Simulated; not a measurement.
**Migration: F started in the widest void in zincblende GaN, 65 atoms, charge −1**

These are results of DFT, PBEsol, PAW, plane waves, not measurements.

Command:

```sh
dft run in.yaml --threads 8 --pin off --max-ram 118750MiB --runs-dir r --events-out ev --progress --plain --backend cuda --devices 0, --max-vram 170GiB
```

The input less its lattice and atoms:

```yaml
crystal:
  symmetry: { detect: false }
kpoints:
  mp_grid: { grid: [1, 1, 1], shift: [0.25, 0.25, 0.25] }
hamiltonian:
  xc: pbesol
total_charge: -1
scf:
  occupations: { method: fermi_dirac, width: 0.01 }
neb:
  images: 5
  f_tol: 0.06
  max_iterations: 90
  relax_end_points: true
```

First end, relaxed:

```
Ga N F
1.0
     8.99624    0.00000    0.00000
     0.00000    8.99624    0.00000
     0.00000    0.00000    8.99624
Ga N F
32 32 1
Direct
  0.00002 0.00042 0.00006
  0.99948 0.99987 0.50002
  0.99948 0.50038 0.99952
  0.99708 0.50085 0.50051
  0.49998 0.99987 0.99952
  0.50048 0.99747 0.50051
  0.50048 0.50086 0.99712
  0.50069 0.50108 0.50071
  0.24945 0.24984 0.99731
  0.24909 0.24947 0.50103
  0.24989 0.75079 0.99955
  0.24930 0.75313 0.50049
  0.75040 0.25028 0.99955
  0.75273 0.24969 0.50049
  0.74990 0.75029 0.99997
  0.75028 0.75067 0.49992
  0.24945 0.99766 0.24949
  0.24989 0.99991 0.75042
  0.24909 0.50139 0.24913
  0.24930 0.50084 0.75276
  0.75040 0.99991 0.24994
  0.74989 0.00032 0.74994
  0.75274 0.50084 0.24934
  0.75028 0.50026 0.75031
  0.99727 0.24985 0.24949
  0.99952 0.25029 0.75044
  0.99952 0.75079 0.24994
  0.99994 0.75028 0.74992
  0.50101 0.24949 0.24913
  0.50044 0.24969 0.75277
  0.50045 0.75313 0.24934
  0.49988 0.75067 0.75031
  0.12470 0.12509 0.12473
  0.12324 0.12363 0.62663
  0.12324 0.62698 0.12327
  0.12452 0.62557 0.62522
  0.62659 0.12363 0.12327
  0.62518 0.12491 0.62522
  0.62518 0.62557 0.12455
  0.62635 0.62674 0.62639
  0.37501 0.37540 0.11236
  0.37485 0.37523 0.63770
  0.37490 0.87537 0.12242
  0.37485 0.87527 0.62746
  0.87498 0.37529 0.12242
  0.87488 0.37523 0.62746
  0.87492 0.87531 0.12426
  0.87481 0.87520 0.62554
  0.37501 0.11271 0.37505
  0.37490 0.12277 0.87502
  0.37485 0.63806 0.37488
  0.37485 0.62782 0.87491
  0.87498 0.12277 0.37493
  0.87492 0.12462 0.87495
  0.87488 0.62782 0.37488
  0.87481 0.62589 0.87484
  0.11232 0.37540 0.37505
  0.12238 0.37529 0.87502
  0.12238 0.87537 0.37493
  0.12423 0.87531 0.87495
  0.63767 0.37523 0.37488
  0.62743 0.37523 0.87491
  0.62743 0.87527 0.37488
  0.62551 0.87520 0.87484
  0.37498 0.37536 0.37501
```

The last end differs by the jump below and was relaxed too.

Atom 65 (F) jumps. The converged band:

```tsv
image	path length (Å)	energy (eV)	x of the mover (Å)	y (Å)	z (Å)
0	0.00	0.000	3.373	3.377	3.374
1	0.42	0.364	3.546	3.550	3.204
2	0.83	1.187	3.771	3.774	2.982
3	1.25	1.796	4.006	4.009	2.751
4	1.67	1.962	4.240	4.243	2.525
5	1.99	1.937	4.401	4.404	2.384
6	2.31	1.908	4.539	4.542	2.286
```

Highest image (4):

```xyz
65
Lattice="8.9962 0.0000 0.0000 0.0000 8.9962 0.0000 0.0000 0.0000 8.9962" Properties=species:S:1:pos:R:3 pbc="T T T"
Ga    8.9700    8.9735    0.0064
Ga    8.9937    0.0010    4.5070
Ga    0.0058    4.4997    8.9891
Ga    0.0115    4.5068    4.5015
Ga    4.4962    0.0093    8.9891
Ga    4.5033    0.0150    4.5015
Ga    4.4552    4.4587    8.9900
Ga    4.5102    4.5137    4.4712
Ga    2.1741    2.1776    8.8936
Ga    2.2527    2.2562    4.4910
Ga    2.2532    6.7568    8.9886
Ga    2.1662    6.8606    4.5772
Ga    6.7533    2.2567    8.9886
Ga    6.8571    2.1697    4.5773
Ga    6.7211    6.7246    0.0232
Ga    6.7525    6.7560    4.4911
Ga    2.2450    0.0156    2.2422
Ga    2.2394    0.0032    6.7506
Ga    2.2717    4.5205    2.2372
Ga    2.2451    4.5076    6.7328
Ga    6.7518    0.0082    2.2499
Ga    6.7404    8.9717    6.7735
Ga    6.7526    4.4552    2.2913
Ga    6.7509    4.4978    6.7383
Ga    0.0121    2.2485    2.2422
Ga    8.9959    2.2429    6.7506
Ga    0.0047    6.7553    2.2499
Ga    8.9683    6.7439    6.7735
Ga    4.5170    2.2752    2.2372
Ga    4.5041    2.2486    6.7328
Ga    4.4517    6.7561    2.2913
Ga    4.4943    6.7544    6.7383
N     1.0951    1.0986    1.1043
N     1.1250    1.1285    5.6214
N     1.1207    5.6408    1.1085
N     1.0921    5.6439    5.6529
N     5.6373    1.1242    1.1085
N     5.6404    1.0956    5.6529
N     5.6122    5.6157    1.1324
N     5.6335    5.6370    5.6194
N     3.2475    3.2510    0.9192
N     3.3790    3.3825    5.6069
N     3.3691    7.8910    1.1132
N     3.3767    7.9190    5.6554
N     7.8875    3.3726    1.1132
N     7.9155    3.3802    5.6554
N     7.8543    7.8578    1.1259
N     7.8693    7.8728    5.6334
N     3.3802    1.1388    3.3666
N     3.3778    1.0991    7.8298
N     3.2381    5.8439    3.5011
N     3.3688    5.6334    7.8544
N     7.9152    1.0930    3.3665
N     7.8709    1.1148    7.8713
N     7.8859    5.6321    3.3761
N     7.8530    5.6209    7.8852
N     1.1353    3.3837    3.3666
N     1.0956    3.3813    7.8298
N     1.0895    7.9187    3.3665
N     1.1113    7.8744    7.8713
N     5.8405    3.2416    3.5011
N     5.6299    3.3723    7.8544
N     5.6286    7.8894    3.3761
N     5.6174    7.8565    7.8852
F     4.2398    4.2433    2.5245
```

Question: What are the barriers forward and back?

Answer: 1.962 eV forward and 0.055 eV back, at the single k point (¼, ¼, ¼) without its symmetry partners and without charge corrections. The two differ because the ends are different sites or relaxed into different distortions; from the lower end the barrier is the larger one. The one k point singles out an axis, so the ends can be distorted along it and jumps that symmetry makes equal can differ. The highest image climbed; that it is a first-order saddle isn't proved.

Time: 22 s of wall time on one NVIDIA GB200 with 8 processor threads, on a host shared with other runs; peak host memory 2.4 GiB.
